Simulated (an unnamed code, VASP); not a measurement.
## One calculation of K2Br, two programs

File POSCAR:

```
K2Br
1.0
    0.0000000000      3.6934756143      3.6934756143
    3.6934756143      0.0000000000      3.6934756143
    3.6934756143      3.6934756143      0.0000000000
K Br
2 1
Direct
    0.2500000000      0.2500000000      0.2500000000
    0.7500000000      0.7500000000      0.7500000000
    0.0000000000      0.0000000000      0.0000000000
```

INCAR.step1

```
PREC = Accurate
ENCUT = 600
ISMEAR = 0
SIGMA = 0.1
LREAL = False
LASPH = True
NELM = 80
GGA = PE
ALGO = Normal
EDIFF = 1E-4
LWAVE = True
LCHARG = False
```

Contents of INCAR.step2:

```
PREC = Accurate
ENCUT = 600
EDIFF = 1E-7
ISMEAR = 0
SIGMA = 0.1
LREAL = False
LASPH = True
NELM = 80
ALGO = Normal
ISIF = 3
LWAVE = False
LCHARG = False
METAGGA = R2SCAN
LMIXTAU = True
IBRION = 2
NSW = 90
EDIFFG = -0.04
ISTART = 1
```

File KPOINTS:

```
Automatic mesh
0
Gamma
  4 4 4
```

Input for the unnamed code:

```yaml
crystal:
  lattice:
    - [0.0, 3.6934756143, 3.6934756143]
    - [3.6934756143, 0.0, 3.6934756143]
    - [3.6934756143, 3.6934756143, 0.0]
  atoms:
    - { symbol: K, position: [0.25, 0.25, 0.25] }
    - { symbol: K, position: [0.75, 0.75, 0.75] }
    - { symbol: Br, position: [0.0, 0.0, 0.0] }
basis:
  ecutwfc: 500
kpoints:
  mp_grid: { grid: [4, 4, 4] }
hamiltonian:
  xc: r2scan
scf:
  occupations: { method: gaussian, width: 0.1 }
  lower_state_search: "off"
output:
  forces: true
  stress: true
  eigenvalues: true
relax:
  adjacent_minimum: "off"
  f_tol: 0.04
  max_steps: 70
  cell: { stress_tol: 0.4 }
```

Alike in both runs: task relaxation of cell and atoms; functional r2SCAN; k mesh 4 × 4 × 4; occupations gaussian, width 0.1 eV; no spin polarisation.

|  | VASP | unnamed code |
| --- | --- | --- |
| version | VASP 6.6.1 | unnamed code |
| potentials or method | VASP PAW PBE potentials, release 64 (K_sv, Br) | scalar-relativistic, plane waves, PAW |
| plane-wave cutoff (eV) | 600 | 500 |
| valence electrons in the cell | 25 | 25 |

|  | VASP | unnamed code | unnamed code less VASP |
| --- | --- | --- | --- |
| gap on the k mesh at the Fermi level, each at its own relaxed structure (eV) | none | none | - |
| relaxed volume (Å³/atom) | 45.04 | 45.75 | +0.707 |
| relaxed cell length with the largest relative difference (Å) | 5.760 | 5.790 | +0.0300 |
| energy change over the relaxation (meV/atom) | -121 | -121 | -0.3 |

A gap of «none» marks a metal or a gap that the smearing closes.

Caveats: the k mesh is coarse (spacing up to 0.37 Å⁻¹), so the values aren't converged; the volume moved by over 15 % (VASP); the PAW data sets were made with another functional, which shifts forces and pressure a little (VASP); an odd number of electrons without spin polarisation forces a metal; a magnetic or distorted state may lie lower.

Run times:

|  | unnamed code | VASP |
| --- | --- | --- |
| wall time | 12 s | not given |
| run on | 1 thread | 1 core |
| processor | Intel Xeon 6975P-C (Granite Rapids) | Intel Xeon 6975P-C (Granite Rapids) |
| launch command | `dft run input.yaml --threads 1 --pin off --max-ram 2560MiB --backend cpu --events-out ev --progress --plain --runs-dir out` | `mpirun -np 1 vasp_std > vasp.out` |

Each run was timed once on a host shared with other jobs, which can slow it. The unnamed code's time covers its whole relaxation, of 5 steps. The unnamed code was a development build.
